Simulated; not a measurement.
Theory: DFT PBE, scalar-relativistic, plane waves, PAW. All cells share a 420 eV cutoff and Γ-centred k meshes spaced at most about 0.3 Å⁻¹ (about 0.25 or finer for metals, 2π included). No spin polarisation in the final relaxations.

All energies are static (0 K, no zero-point motion).

Compare these two cells of ZrAl₃N₄, each relaxed at this level.

A.

```
CELL_PARAMETERS angstrom
3.03129 0.00000 0.00000
0.00000 3.03129 0.00000
0.00000 0.00000 8.48839
ATOMIC_POSITIONS crystal
Zr 0.50000 0.50000 0.00000
Al 0.00000 0.00000 0.73319
Al 0.00000 0.00000 0.26681
Al 0.50000 0.50000 0.50000
N 0.00000 0.00000 0.00000
N 0.50000 0.50000 0.26971
N 0.00000 0.00000 0.50000
N 0.50000 0.50000 0.73029
```

B.

```
CELL_PARAMETERS angstrom
2.94418 0.00000 0.00000
-1.47209 2.54974 0.00000
0.00000 0.00000 10.46001
ATOMIC_POSITIONS crystal
Zr 0.33333 0.66667 0.50000
Al 0.33333 0.66667 0.00000
Al 0.66667 0.33333 0.24298
Al 0.66667 0.33333 0.75702
N 0.00000 0.00000 0.87908
N 0.00000 0.00000 0.35871
N 0.00000 0.00000 0.12092
N 0.00000 0.00000 0.64129
```

**Question.** Which form is favoured at zero pressure, and by what margin per atom?

**Answer.** A is lower, by 297 meV/atom. A has Zr and Al ordered on rock salt sites, space group P4/mmm (No. 123), 9.7 Å³/atom and no gap on its mesh; B has space group P-6m2 (No. 187), 9.8 Å³/atom and no gap. Counting N atoms around Al and Zr (those within 1.25 times the shortest such distance or 1.15 times the sum of covalent radii; a plus sign parts nearer from farther groups; a slash parts the counts of unlike sites), A has Zr 6, Al 2+4/6 and B has Zr 6, Al 6. In A, around Zr lie 4 N at 2.14 Å, 2 N at 2.29 Å, 4 Zr at 3.03 Å and 8 Al at 3.12 Å; Al on a site of symmetry 4mm is surrounded by 1 N at 1.98 Å, 4 N at 2.14 Å, 1 N at 2.26 Å, 8 Al at 2.92–3.03 Å and 4 Zr at 3.12 Å; around N on a site of symmetry 4/mmm lie 4 Zr at 2.14 Å and 2 Al at 2.26 Å; 3 more sites not described. In B, Zr is surrounded by 6 N at 2.25 Å, 6 Zr at 2.94 Å and 6 Al at 3.18 Å; Al on a site of symmetry -6m2 has 6 N at 2.12 Å; around N on its first site lie 6 Al at 2.12–2.13 Å and 2 N at 2.49–2.53 Å; 2 more sites not described. Both come from invented guesses.

Cells relaxed within their symmetry can be saddle points.

Cost: of two of the runs behind this (PBE cell relaxation; inputs of 8 atoms), the shorter took 28 s of wall time and the longer 40 s, on one thread of Intel Xeon 6975P-C (Granite Rapids). Launch command: `dft run input.yaml --threads 1 --pin off --max-ram 2560MiB --backend cpu --events-out ev --progress --plain --runs-dir out`. The hosts were shared, so the times are rough. The program was a development build.
